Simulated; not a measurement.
A plane-wave DFT run (scalar-relativistic PAW potentials unless the input names others): input and command.

```yaml
crystal:
  lattice:
    - [6.9664179414, 0.0, 0.0]
    - [0.0, 6.9664179414, 0.0]
    - [0.0, 0.0, 6.9664179414]
  atoms:
    - { symbol: Cs, position: [0.0, 0.0, 0.0] }
    - { symbol: Cs, position: [0.5, 0.5, 0.5] }
    - { symbol: I, position: [0.0, 0.5, 0.25] }
    - { symbol: I, position: [0.0, 0.5, 0.75] }
    - { symbol: I, position: [0.25, 0.0, 0.5] }
    - { symbol: I, position: [0.75, 0.0, 0.5] }
    - { symbol: I, position: [0.5, 0.75, 0.0] }
    - { symbol: I, position: [0.5, 0.25, 0.0] }
basis:
  ecutwfc: 420
kpoints:
  mp_grid: { grid: [6, 6, 6] }
hamiltonian:
  xc: pbe
scf:
  occupations: { method: gaussian, width: 0.1 }
  initial_density: { chi_scale: 0.0 }
output:
  forces: true
  eigenvalues: true
  stress: true
```

```bash
dft run input.yaml --threads 1 --pin off --max-ram 2560MiB --backend cpu --events-out ev --progress --plain --runs-dir out
```

Abridged log:
```
Basis set: ecut = 420 eV, 6619 PW (Γ), exchange–correlation on 96×96×96 points (8 copies of the dense FFT grid, shifted against one another)
Bands: 72, of which v1, the nominal top of the filled ones, is band 60 counted from 1 (59 counted from 0)
Symmetry: 48 space group operations
k-points: 20 of 216
SCF iter   1: F=—  HF=-56424.502380 eV  |F-HF|=—  |Δ(HF+E_count)|=         —  Δρ=1.59e-2  dr2=9.20e-1  ethr=3.10e-3  ⟨swp⟩=9.2  Hψ=6271  notcnv=0  defer=36
SCF iter   2: F=—  HF=-56424.294804 eV  |F-HF|=—  |Δ(HF+E_count)|=   2.08e-1  Δρ=9.59e-3  dr2=3.77e-1  ethr=7.67e-4  ⟨swp⟩=2.0  Hψ=1759  notcnv=0  defer=94
SCF iter   3: F=—  HF=-56424.164571 eV  |F-HF|=—  |Δ(HF+E_count)|=   1.30e-1  Δρ=1.92e-3  dr2=8.50e-3  ethr=3.15e-4  ⟨swp⟩=2.4  Hψ=2029  notcnv=0  defer=94
SCF iter   4: F=—  HF=-56424.168576 eV  |F-HF|=—  |Δ(HF+E_count)|=   4.01e-3  Δρ=8.37e-4  dr2=4.60e-3  ethr=7.08e-6  ⟨swp⟩=2.0  Hψ=2207  notcnv=0  defer=110
SCF iter   5: F=—  HF=-56424.167656 eV  |F-HF|=—  |Δ(HF+E_count)|=   9.20e-4  Δρ=2.68e-4  dr2=5.37e-4  ethr=3.83e-6  ⟨swp⟩=2.0  Hψ=1688  notcnv=0  defer=110
SCF iter   6: F=—  HF=-56424.167626 eV  |F-HF|=—  |Δ(HF+E_count)|=   3.03e-5  Δρ=7.29e-5  dr2=4.74e-5  ethr=4.48e-7  ⟨swp⟩=2.0  Hψ=1931  notcnv=0  defer=110
SCF iter   7: F=—  HF=-56424.167699 eV  |F-HF|=—  |Δ(HF+E_count)|=   7.37e-5  Δρ=2.71e-5  dr2=6.84e-6  ethr=3.95e-8  ⟨swp⟩=2.1  Hψ=2010  notcnv=0  defer=110
SCF iter   8: F=—  HF=-56424.167699 eV  |F-HF|=—  |Δ(HF+E_count)|=   7.13e-7  Δρ=7.79e-6  dr2=5.40e-7  ethr=5.70e-9  ⟨swp⟩=2.0  Hψ=1897  notcnv=0  defer=110
SCF iter   9: F=—  HF=-56424.167699 eV  |F-HF|=—  |Δ(HF+E_count)|=   2.74e-8  Δρ=4.96e-6  dr2=1.38e-7  ethr=8.33e-11  ⟨swp⟩=16.5  Hψ=7899  notcnv=0
SCF iter  10: F=-56424.167699 eV  HF=-56424.167699 eV  |F-HF|=1.10e-9  |Δ(HF+E_count)|=   2.79e-8  Δρ=8.36e-7  dr2=2.93e-9  ethr=8.33e-11  ⟨swp⟩=4.4  Hψ=4377  notcnv=0
SCF 1 converged in 10 iterations: F = -56424.167699 eV  dr2 = 2.93e-9
SCF converged after 10 iterations
Free energy (F): -56424.167699 eV
Harris-Foulkes:  -56424.167699 eV  (|F-HF|=1.10e-9)
Internal energy: -56424.106262 eV  (E = F + TS)
E sigma→0 (E₀):  -56424.136981 eV
Entropy (-TS):   -0.061436 eV (-7.680 meV/atom)
Fermi energy:    4.743563 eV
--- Forces (eV/Å), atoms counted from 1 ---
  atom   1  Cs     0.00000000     0.00000000     0.00000000
  atom   2  Cs     0.00000000     0.00000000     0.00000000
  atom   3  I      0.00000000     0.00000000     0.00000000
  atom   4  I      0.00000000     0.00000000     0.00000000
  atom   5  I      0.00000000     0.00000000     0.00000000
  atom   6  I      0.00000000     0.00000000     0.00000000
  atom   7  I      0.00000000     0.00000000     0.00000000
  atom   8  I      0.00000000     0.00000000     0.00000000
--- Stress (GPa, compression-positive) ---
       -0.002400       0.000000       0.000000
        0.000000      -0.002400       0.000000
        0.000000       0.000000      -0.002400
  P = ⅓ Tr σ = -0.0024 GPa (-0.024 kbar)
```

Apart from outputs, empty bands and the relaxation, which only the reference makes, the input differs from a reference run on usual settings in scf.initial_density.chi_scale: not typed → 0.0. The reference, at the same geometry, ended its own course with pressure 0.00 GPa, largest force 0.000 eV/Å, no gap on the mesh. This run converged in 10 SCF iterations with an energy at zero smearing within 0.01 meV/atom of the reference's, pressure 0.00 GPa, largest force 0.000 eV/Å, no gap on the mesh.

Time: 31 s on 1 thread of Arm Neoverse V1, with other jobs on the host, peak memory 0.68 GiB.